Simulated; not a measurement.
KP: reading a single point

```
CELL_PARAMETERS angstrom
0.00000 4.46871 0.00000
4.25642 -2.23435 0.00000
2.89824 2.23435 -8.40669
ATOMIC_POSITIONS crystal
P 0.50000 0.75000 0.75000
P 0.50000 0.25000 0.25000
K 0.00000 0.00000 0.00000
K 0.00000 0.50000 0.50000
```

Level: r2SCAN, no spin polarisation; 500 eV; 7×7×7 Γ-centred mesh; cold occupations (width 0.2212 eV); the program, fixed geometry.

(1) What does the stress say?

(2) What do density and ELF say about some of the short contacts?

(3) What is the formation energy?

(4) Is there a gap?

(5) Give the Bader charges.

Origin: a known structure type with other elements, at an estimated volume, so it need not be a known compound. Caveats: many states at the Fermi level without spin polarisation, so a magnetic state may lie lower; the Fermi level lies in a narrow band between gaps, which spin or distortion may split; wide smearing.

Results:

(1) The pressure is -1.8 GPa (compression positive), so with the atoms held at these fractions the cell would first shrink. The principal stresses -3.8, -1.7, 0.2 GPa differ, so its shape would change too.

(2) P–K at 3.24 Å: least valence density 0.08 e/Å³ and ELF 0.04 there. Both are smooth PAW fields, read partly inside the augmentation spheres.

(3) 0.78 eV an atom against the elements' usual phases (free molecules for gases, crystals otherwise, with no correction for O₂ or N₂), so at this geometry it isn't bound against them. Relaxing would lower it.

(4) It is a metal, with about 11 states/eV a cell as the mean within 0.25 eV of the Fermi level, mostly P p (97 %).

(5) Bader charges in e: K +0.78, P -0.78. In the mean K gives up most and P takes most.

The run behind this (4 atoms in its input) took 68 s on one thread (processor not recorded). The program was a development build.
